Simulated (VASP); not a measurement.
# Ga on the In site in a supercell of InP, part 3 of 5

Wanted: what Ga on the In site costs in InP and how the lattice relaxes round it. The start is a cell from a database of measured crystal structures.

VASP 6.6.1, plane waves and PAW; the level of theory is named at each step.

So far. Step 2 (Relaxing the host crystal): The run ended after 3 ionic steps, 0.015 eV below its first step, once forces and stress met EDIFFG = -0.02. Step 3 (The perfect supercell): The perfect cell has a gap of 0.48 eV on this mesh, with its valence-band top at 3.454 eV, and only the neutral defect is run.

The database entry behind the starting cell differs from later determinations by our own check (0.1 to 0.3 % short, probably kX units), so it need not match the best structure at ambient conditions.

**4. Reference Ga**

This step: PBEsol; plane waves and PAW (Ga) (VASP 6.6.1).

System of this step: Ga. Symmetry: Cmce, No. 64, orthorhombic system. The conventional cell has a = 4.432 Å, b = 7.598 Å, c = 4.556 Å, α = 90.00°, β = 90.00°, γ = 90.00°. Ga has 7 Ga at 2.49 to 2.75 Å nearest.

The reference for Ga is its crystal, relaxed at the cutoff of the large cell.

The input, INCAR:

```
SYSTEM = Ga
PREC = Normal
ENCUT = 300
EDIFF = 1E-05
NELM = 120
ISMEAR = 1
SIGMA = 0.1
LREAL = Auto
ALGO = Fast
GGA = PS
NBANDS = 12
LORBIT = 11
LWAVE = .FALSE.
LCHARG = .FALSE.
KPAR = 8
LASPH = .TRUE.
IBRION = 2
NSW = 25
ISIF = 3
EDIFFG = -0.02
POTIM = 0.4
```

The input, POSCAR:

```
Ga
1.0
    2.2160233304     -3.7989918401      0.0000000000
    2.2160233304      3.7989918401      0.0000000000
    0.0000000000      0.0000000000      4.5555035300
Ga
4
Direct
    0.6556957200      0.3443042800      0.4154013900
    0.8443042800      0.1556957200      0.9154013900
    0.3443042800      0.6556957200      0.5845986100
    0.1556957200      0.8443042800      0.0845986100
```

The input, KPOINTS:

```
Automatic mesh
0
Gamma
7 7 6
0 0 0
```

PAW data sets: Ga (PBE family, release 64).

Command:

```console
$ mpirun -np 8 vasp_std
```

Log:

```text
[banner, memory and clock lines left out]
running    8 mpi-ranks, on    1 nodes
 distrk:  each k-point on    1 cores,    8 groups
 distr:  one band on    1 cores,    1 groups

 POSCAR found type information on POSCAR Ga
 POSCAR found :  1 types and       4 ions
 [... a notice as in an earlier step ...]

|                                                                             |
|               ----> ADVICE to this user running VASP <----                  |
|                                                                             |
|     You have a (more or less) 'small supercell' and for smaller cells       |
|     it is recommended to use the reciprocal-space projection scheme!        |
|     The real-space optimization is not efficient for small cells and it     |
|     is also less accurate ...                                               |
|     Therefore, set LREAL=.FALSE. in the INCAR file.                         |
|                                                                             |

 [... a notice as in an earlier step ...]

 LDA part: xc-table for (Slater+PW92), standard interpolation
 POSCAR, INCAR and KPOINTS ok, starting setup
 FFT: planning ... GRIDC
 FFT: planning ... GRID_SOFT
 FFT: planning ... GRID
 WAVECAR not read
 entering main loop
       N       E                     dE             d eps       ncg     rms          rms(c)
DAV:   1     0.129029999405E+02    0.12903E+02   -0.30464E+03  1536   0.502E+02
DAV:   2    -0.125612814417E+02   -0.25464E+02   -0.24473E+02  1924   0.848E+01
DAV:   3    -0.135082525626E+02   -0.94697E+00   -0.93659E+00  2036   0.166E+01
DAV:   4    -0.135137355091E+02   -0.54829E-02   -0.54800E-02  1780   0.115E+00
DAV:   5    -0.135137573699E+02   -0.21861E-04   -0.21856E-04  1964   0.611E-02    0.522E+00
RMM:   6    -0.134167746393E+02    0.96983E-01   -0.96727E-03  1536   0.918E-01    0.304E+00
RMM:   7    -0.133531335923E+02    0.63641E-01   -0.28544E-02  1536   0.148E+00    0.238E-01
RMM:   8    -0.133532126395E+02   -0.79047E-04   -0.11066E-03  1536   0.250E-01    0.356E-02
RMM:   9    -0.133532169327E+02   -0.42933E-05   -0.77563E-05  1513   0.559E-02
   1 F= -.13353217E+02 E0= -.13353134E+02  d E =-.133532E+02
 curvature:   0.00 expect dE= 0.000E+00 dE for cont linesearch  0.000E+00
 trial: gam= 0.00000 g(F)=  0.678E-04 g(S)=  0.578E-03 ort = 0.000E+00 (trialstep = 0.100E+01)
 search vector abs. value=  0.646E-03
 bond charge predicted
       N       E                     dE             d eps       ncg     rms          rms(c)
DAV:   1    -0.133537239256E+02   -0.51129E-03   -0.35735E-03  1920   0.312E-01    0.543E-02
RMM:   2    -0.133536407964E+02    0.83129E-04   -0.94517E-05  1531   0.600E-02    0.296E-02
RMM:   3    -0.133535988637E+02    0.41933E-04   -0.55843E-05  1536   0.391E-02    0.505E-03
RMM:   4    -0.133535984760E+02    0.38774E-06   -0.36510E-06   926   0.112E-02
   2 F= -.13353598E+02 E0= -.13353495E+02  d E =-.381543E-03
 trial-energy change:   -0.000382  1 .order   -0.000394   -0.000646   -0.000142
 step:   1.2831(harm=  1.2831)  dis= 0.00092  next Energy=   -13.353631 (dE=-0.414E-03)
 reached required accuracy - stopping structural energy minimisation
```

It took 5.8 s on 8 MPI ranks of Intel Xeon Platinum 8259CL at 2.50GHz (Skylake/Cascade Lake), shared host; peak memory 0.98 GiB.

From OUTCAR (step 4):

```text
  LATTYP: Found a base centered orthorhombic cell.
 ALAT       =     4.4320466608
 B/A-ratio  =     1.7143284495
 C/A-ratio  =     1.0278554985

 Subroutine GETGRP returns: Found  8 space group operations
 (whereof  4 operations were pure point group operations)

The static configuration has the point symmetry C_2h.
 The point group associated with its full space group is D_2h.

 Found     64 irreducible k-points:

   k-points           NKPTS =     64   k-points in BZ     NKDIM =     64   number of bands    NBANDS=     12

   dimension x,y,z NGX =    20 NGY =   20 NGZ =   20
   dimension x,y,z NGXF=    40 NGYF=   40 NGZF=   40

   ENCUT  =  300.0 eV  22.05 Ry    4.70 a.u.   6.21  6.21  6.43*2*pi/ulx,y,z

   NELECT =      12.0000    total number of electrons

 E-fermi :   2.3489

 k-point     1 :       0.0000    0.0000    0.0000
  band No.  band energies     occupation
    ...
      2      -2.0706      2.00000
      3      -1.6679      2.00000
      4       0.6089      2.00000
      5       0.8456      2.00000
      6       1.5326      2.00000
      7       3.2757     -0.00000
      8       3.2940     -0.00000
      9       3.4259     -0.00000
     10       7.5512      0.00000
     11       7.7009      0.00000
    ...

 k-point     2 :       0.1429    0.0000    0.0000
  band No.  band energies     occupation
    ...
      2      -2.1656      2.00000
      3      -1.5331      2.00000
      4      -1.3212      2.00000
      5       1.0042      2.00000
      6       1.7866      2.00000
      7       2.9578     -0.00000
      8       4.1703     -0.00000
      9       5.4336      0.00000
     10       6.2152      0.00000
     11       6.6213      0.00000
    ...

  Total       -0.0027825      0.0523941     -0.0324279      0.0000000      0.0000000      0.0000000
  in kB       -0.0579126      1.0904942     -0.6749321      0.0000000      0.0000000      0.0000000
  external PRESSURE =       0.1192165 kB  Pullay stress =       0.0000000 kB

  energy-cutoff  :      300.00
  volume of cell :       76.98
      direct lattice vectors                 reciprocal lattice vectors
     2.218155552 -3.806912817 -0.000000000     0.225412505 -0.131340019 -0.000000000
     2.218155552  3.806912817  0.000000000     0.225412505  0.131340019  0.000000000
     0.000000000 -0.000000000  4.558007896     0.000000000 -0.000000000  0.219394091

 POSITION                                       TOTAL-FORCE (eV/Angst)
 -----------------------------------------------------------------------------------
      2.21816     -1.18472      1.89378         0.000000      0.012946      0.011018
      2.21816     -2.62219      4.17279         0.000000     -0.012946      0.011018
      2.21816      1.18472      2.66422         0.000000     -0.012946     -0.011018
      2.21816      2.62219      0.38522         0.000000      0.012946     -0.011018
 -----------------------------------------------------------------------------------
    total drift:                                0.000000      0.000000      0.000000

  FREE ENERGIE OF THE ION-ELECTRON SYSTEM (eV)
  ---------------------------------------------------
  free  energy   TOTEN  =       -13.3535984760 eV

  energy  without entropy=      -13.3532892333  energy(sigma->0) =      -13.35349540

 total charge
# of ion       s       p       d       tot
------------------------------------------
    1        1.164   1.088   0.086   2.338
    2        1.164   1.088   0.086   2.338
    3        1.164   1.088   0.086   2.338
    4        1.164   1.088   0.086   2.338
--------------------------------------------------
tot          4.657   4.351   0.345   9.353

[... 1 part as in an earlier step ...]

[... 7 further parts left out ...]
```

CONTCAR:

```
Ga
   1.00000000000000
     2.2181555519229104   -3.8069128165339263   -0.0000000000000000
     2.2181555519229104    3.8069128165339263    0.0000000000000000
     0.0000000000000000   -0.0000000000000000    4.5580078959641144
  Ga
     4
Direct
     0.6556017995606902    0.3443982004393098    0.4154848255092146
     0.8443982004393098    0.1556017995606902    0.9154848255092146
     0.3443982004393098    0.6556017995606902    0.5845151744907854
     0.1556017995606902    0.8443982004393098    0.0845151744907854
```

The k-mesh is coarse for a metal. The data set Ga keeps the semicore shell frozen, which is cheaper and a little less accurate. The run keeps the 8 symmetry operations of its start, so it cannot find a distortion of lower symmetry.

The steps of the relaxation:

```
step  energy less that of the first step (eV)  largest force (eV/Å)  pressure (GPa)  volume (Å³)
   1                                   0.0000                0.0209            0.26        76.70
   2                                  -0.0004                0.0170            0.01        76.98
```

```
conventional cell, symmetrised  before  after  change
                         a (Å)   4.432  4.436  +0.1 %
                         b (Å)   7.598  7.614  +0.2 %
                         c (Å)   4.556  4.558  +0.1 %
              volume (Å³/atom)   19.18  19.24  +0.4 %
```

The relaxed structure:

```xyz
4
Lattice="2.2182 -3.8069 0.0000 2.2182 3.8069 0.0000 0.0000 0.0000 4.5580" Properties=species:S:1:pos:R:3 pbc="T T T"
Ga    2.2182   -1.1847    1.8938
Ga    2.2182   -2.6222    4.1728
Ga    2.2182    1.1847    2.6642
Ga    2.2182    2.6222    0.3852
```

This step gave:

```
electronic cycles                               : 13
electrons                                       : 12
free energy (TOTEN)                             : -13.35 eV
energy at zero smearing                         : -13.35 eV
Fermi energy                                    : 2.349 eV
labelled metallic, from the levels on this mesh : yes
```

The run ended after 2 ionic steps, 0.000 eV below its first step, once forces and stress met EDIFFG = -0.02.

Energy at zero smearing: -13.35350 eV.

**5. Reference In**

This step: PBEsol; plane waves and PAW (In) (VASP 6.6.1).

System of this step: In. The structure is tetragonal, space group I4/mmm (No. 139). The conventional cell has a = 3.246 Å, b = 3.246 Å, c = 4.939 Å, α = 90.00°, β = 90.00°, γ = 90.00°. In has 12 In at 3.25 to 3.37 Å nearest.

The reference for In is its crystal, relaxed at the cutoff of the large cell.

Changes to INCAR since step 4:

```diff
@@ -1,2 +1,2 @@
-SYSTEM = Ga
+SYSTEM = In
 PREC = Normal
@@ -10,3 +10,3 @@
 GGA = PS
-NBANDS = 12
+NBANDS = 7
 LORBIT = 11
```

The input, POSCAR:

```
In
1.0
   -1.6228100628      1.6228100628      2.4694200000
    1.6228100628     -1.6228100628      2.4694200000
    1.6228100628      1.6228100628     -2.4694200000
In
1
Direct
    0.0000000000      0.0000000000      0.0000000000
```

The input, KPOINTS:

```
Automatic mesh
0
Gamma
11 11 11
0 0 0
```

Potentials, in the order of the species: In (PBE family, release 64).

Command:

```console
$ mpirun -np 8 vasp_std
```

Log:

```text
[banner, memory and clock lines left out]
running    8 mpi-ranks, on    1 nodes
 distrk:  each k-point on    1 cores,    8 groups
 distr:  one band on    1 cores,    1 groups

 POSCAR found type information on POSCAR In
 POSCAR found :  1 types and       1 ions
 [... a notice as in an earlier step ...]

 [... a notice as in an earlier step ...]

 [... a notice as in an earlier step ...]

 LDA part: xc-table for (Slater+PW92), standard interpolation
 POSCAR, INCAR and KPOINTS ok, starting setup
 FFT: planning ... GRIDC
 FFT: planning ... GRID_SOFT
 FFT: planning ... GRID
 WAVECAR not read
 entering main loop
       N       E                     dE             d eps       ncg     rms          rms(c)
DAV:   1    -0.142128064503E+01   -0.14213E+01   -0.60446E+02  1848   0.155E+02
DAV:   2    -0.299023401460E+01   -0.15690E+01   -0.14961E+01  2324   0.177E+01
DAV:   3    -0.300044565296E+01   -0.10212E-01   -0.10210E-01  2226   0.153E+00
DAV:   4    -0.300045448979E+01   -0.88368E-05   -0.88370E-05  2744   0.497E-02
DAV:   5    -0.300045449273E+01   -0.29348E-08   -0.28106E-08  2233   0.578E-04    0.251E+00
RMM:   6    -0.298198390146E+01    0.18471E-01   -0.16625E-03  1764   0.173E-01    0.144E+00
RMM:   7    -0.296932031785E+01    0.12664E-01   -0.68276E-03  1846   0.344E-01    0.182E-01
RMM:   8    -0.296942881965E+01   -0.10850E-03   -0.31267E-04  1764   0.880E-02    0.615E-02
RMM:   9    -0.296942008407E+01    0.87356E-05   -0.60420E-05  1740   0.371E-02
   1 F= -.29694201E+01 E0= -.29694684E+01  d E =-.296942E+01
 curvature:   0.00 expect dE= 0.000E+00 dE for cont linesearch  0.000E+00
 trial: gam= 0.00000 g(F)=  0.117E-64 g(S)=  0.715E-03 ort = 0.000E+00 (trialstep = 0.100E+01)
 search vector abs. value=  0.715E-03
 bond charge predicted
       N       E                     dE             d eps       ncg     rms          rms(c)
DAV:   1    -0.297001232336E+01   -0.58350E-03   -0.46563E-03  2548   0.221E-01    0.657E-02
RMM:   2    -0.296995751544E+01    0.54808E-04   -0.45826E-05  1685   0.408E-02    0.366E-02
RMM:   3    -0.296992401050E+01    0.33505E-04   -0.33247E-05  1760   0.251E-02    0.975E-03
RMM:   4    -0.296992431014E+01   -0.29964E-06   -0.25955E-06   972   0.916E-03
   2 F= -.29699243E+01 E0= -.29699404E+01  d E =-.504226E-03
[... from here on, the cycles between the ionic steps are left out ...]
   3 F= -.29699862E+01 E0= -.29699761E+01  d E =-.566073E-03
   4 F= -.29699901E+01 E0= -.29699721E+01  d E =-.569998E-03
   5 F= -.29703117E+01 E0= -.29702360E+01  d E =-.321616E-03
   6 F= -.29712272E+01 E0= -.29711630E+01  d E =-.123707E-02
   7 F= -.29703085E+01 E0= -.29700357E+01  d E =-.318446E-03
   8 F= -.29712998E+01 E0= -.29711983E+01  d E =-.130969E-02
   9 F= -.29713099E+01 E0= -.29712150E+01  d E =-.131980E-02
 curvature:  -1.72 expect dE=-0.135E-03 dE for cont linesearch -0.368E-07
 trial: gam= 0.10526 g(F)=  0.271E-64 g(S)=  0.782E-04 ort =-0.248E-05 (trialstep = 0.208E+01)
 search vector abs. value=  0.809E-04
 bond charge predicted
       N       E                     dE             d eps       ncg     rms          rms(c)
DAV:   1    -0.297140026484E+01   -0.90268E-04   -0.21675E-03  2408   0.146E-01    0.524E-02
RMM:   2    -0.297136515871E+01    0.35106E-04   -0.16825E-05  1412   0.246E-02    0.285E-02
RMM:   3    -0.297134253216E+01    0.22627E-04   -0.19027E-05  1624   0.186E-02    0.746E-03
RMM:   4    -0.297134311671E+01   -0.58456E-06   -0.17020E-06   913   0.732E-03
  10 F= -.29713431E+01 E0= -.29712420E+01  d E =-.332319E-04
 trial-energy change:   -0.000033  1 .order   -0.000041   -0.000162    0.000081
 step:   1.3884(harm=  1.3884)  dis= 0.00000  next Energy=    -2.971364 (dE=-0.541E-04)
 reached required accuracy - stopping structural energy minimisation
```

The job ended after 11 s (8 MPI ranks; peak memory 0.9 GiB).

From OUTCAR (step 5):

```text
   k-points           NKPTS =    126   k-points in BZ     NKDIM =    126   number of bands    NBANDS=      7

   ENCUT  =  300.0 eV  22.05 Ry    4.70 a.u.   4.76  4.76  4.76*2*pi/ulx,y,z

   NELECT =       3.0000    total number of electrons

 E-fermi :   4.9649

 k-point     1 :       0.0000    0.0000    0.0000
  band No.  band energies     occupation
      1      -4.7014      2.00000
      2      15.6496      0.00000
      3      15.6496      0.00000
      4      15.7612      0.00000
      5      16.5417      0.00000
      6      17.8686      0.00000
    ...

  Total       -0.0136749     -0.0136749     -0.0106481      0.0000000      0.0000000      0.0000000
  in kB       -0.8493222     -0.8493222     -0.6613290      0.0000000      0.0000000      0.0000000
  external PRESSURE =      -0.7866578 kB  Pullay stress =       0.0000000 kB

 POSITION                                       TOTAL-FORCE (eV/Angst)
 -----------------------------------------------------------------------------------
      0.00000     -0.00000      0.00000         0.000000      0.000000     -0.000000
 -----------------------------------------------------------------------------------
    total drift:                               -0.000000      0.000000      0.000000

  FREE ENERGIE OF THE ION-ELECTRON SYSTEM (eV)
  ---------------------------------------------------
  free  energy   TOTEN  =        -2.9713431167 eV

  energy  without entropy=       -2.9710398228  energy(sigma->0) =       -2.97124202

[... 1 part as in an earlier step ...]

[... 15 further parts left out ...]
```

CONTCAR:

```
In
   1.00000000000000
    -1.6345067751220757    1.6345067751220757    2.4139584320953751
     1.6345067751220757   -1.6345067751220757    2.4139584320953751
     1.6345067751220757    1.6345067751220757   -2.4139584320953751
  In
     1
Direct
     0.0000000000000000    0.0000000000000000    0.0000000000000000
```

This run has no spin polarisation. Its electron count is odd, so without a moment it is a metal by construction. The run keeps the 16 symmetry operations of its start, so it cannot find a distortion of lower symmetry.

Relaxation path:

```
step  energy less that of the first step (eV)  largest force (eV/Å)  pressure (GPa)  volume (Å³)
   1                                   0.0000                0.0000           -0.43        26.01
   2                                  -0.0005                0.0000           -0.06        25.80
   3                                  -0.0006                0.0000            0.08        25.71
   4                                  -0.0006                0.0000            0.11        25.68
   5                                  -0.0009                0.0000            0.11        25.67
   6                                  -0.0018                0.0000            0.14        25.65
   7                                  -0.0009                0.0000            0.35        25.59
   8                                  -0.0019                0.0000            0.20        25.63
   9                                  -0.0019                0.0000            0.16        25.64
  10                                  -0.0019                0.0000           -0.08        25.80
```

```
conventional cell, symmetrised  before  after  change
                         a (Å)   3.246  3.269  +0.7 %
                         b (Å)   3.246  3.269  +0.7 %
                         c (Å)   4.939  4.828  -2.2 %
              volume (Å³/atom)   26.01  25.80  -0.8 %
```

The relaxed structure:

```xyz
1
Lattice="-1.6345 1.6345 2.4140 1.6345 -1.6345 2.4140 1.6345 1.6345 -2.4140" Properties=species:S:1:pos:R:3 pbc="T T T"
In    0.0000    0.0000    0.0000
```

This step gave:

- electronic cycles: 38
- electrons: 3
- free energy (TOTEN): -2.971 eV
- energy at zero smearing: -2.971 eV
- Fermi energy: 4.965 eV

The run ended after 10 ionic steps, 0.002 eV below its first step, once forces and stress met EDIFFG = -0.02.

Energy at zero smearing: -2.97124 eV.

(Part 3 of 5 ends here.)

[Lines on the potential files, build, host, timing and source positions are cut from VASP's logs without a mark.]

[Logs are printed without paths, hosts, clocks, repeated set-up lines and the standing remarks that a program may print on its own settings, such as how far it seeks lower states.]

[Hosts, paths, dates, database ids (printed as entryN), source tags and the programs' standing remarks are cut or masked in the printed files.]

[In band tables of VASP the shares of atoms and orbitals are scaled to a sum of 1 inside the atoms' spheres.]

[Runs that stopped without an error message from VASP are left out.]
